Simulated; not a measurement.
TlRu: convergence with k mesh

The system is TlRu.

```
Tl Ru
1.0
     0.00000    3.00451    3.00451
     3.00451    0.00000    3.00451
     3.00451    3.00451    0.00000
Tl Ru
1 1
Direct
  0.00452 0.00034 0.00476
  0.74929 0.75201 0.75338
```

The cell was built by a generator and needn't be a form met in nature.

The cell isn't the ideal one: atoms moved at random, drawn with an rms of 0.05 Å.

```yaml
Program: an electronic-structure code
Task: convergence study
Functional: PBE
Potentials_or_basis: PseudoDojo stringent (PBE files)
Cutoff: 1230 eV
Density_cutoff: 4920 eV
k_mesh: 3 × 3 × 3
Occupations: gaussian, width 0.05 eV
Spin: no spin polarisation
```

These are the settings of the first run; the series varies k mesh, with any setting tied to it.

Hardware: 2 threads of Arm Neoverse V1 (shared host).

Question: The values tried are 3 × 3 × 3, 4 × 4 × 4, 5 × 5 × 5, 6 × 6 × 6, 7 × 7 × 7, 9 × 9 × 9, 11 × 11 × 11, 13 × 13 × 13, loosest first. From which on does the energy stay within 1 meV/atom of the tightest run that finished?

Answer: From 11 × 11 × 11 on.

```
      k mesh  energy less the tightest run, at zero smearing (meV/atom)  pressure (GPa)  largest force (eV/Å)  SCF cycles  CPU time (s)  peak memory (GiB)
   3 × 3 × 3                                                      27.89            3.35                 0.072          11           7.8               0.38
   4 × 4 × 4                                                      10.90            3.77                 0.176           9            15               0.44
   5 × 5 × 5                                                      -3.49            3.50                 0.167           8            27               0.52
   6 × 6 × 6                                                       0.29            3.72                 0.180           8            48               0.65
   7 × 7 × 7                                                      -0.32            3.58                 0.171           7            72               0.83
   9 × 9 × 9                                                      -1.30            3.62                 0.172           7           150                1.4
11 × 11 × 11                                                      -0.38            3.62                 0.171           7           280                2.2
13 × 13 × 13                                                       0.00            3.62                 0.169           7           460                3.4
```

Against the tightest run, the pressure stays within 0.1 GPa from 7 × 7 × 7 on; the largest force stays within 0.005 eV/Å from 7 × 7 × 7 on. Meshes of other sizes hit other points, so gaps and Fermi surfaces needn't settle smoothly. The tightest run that finished is the yardstick and may itself not be fully converged.

The run has no spin-orbit coupling, so splittings on Tl are missing.
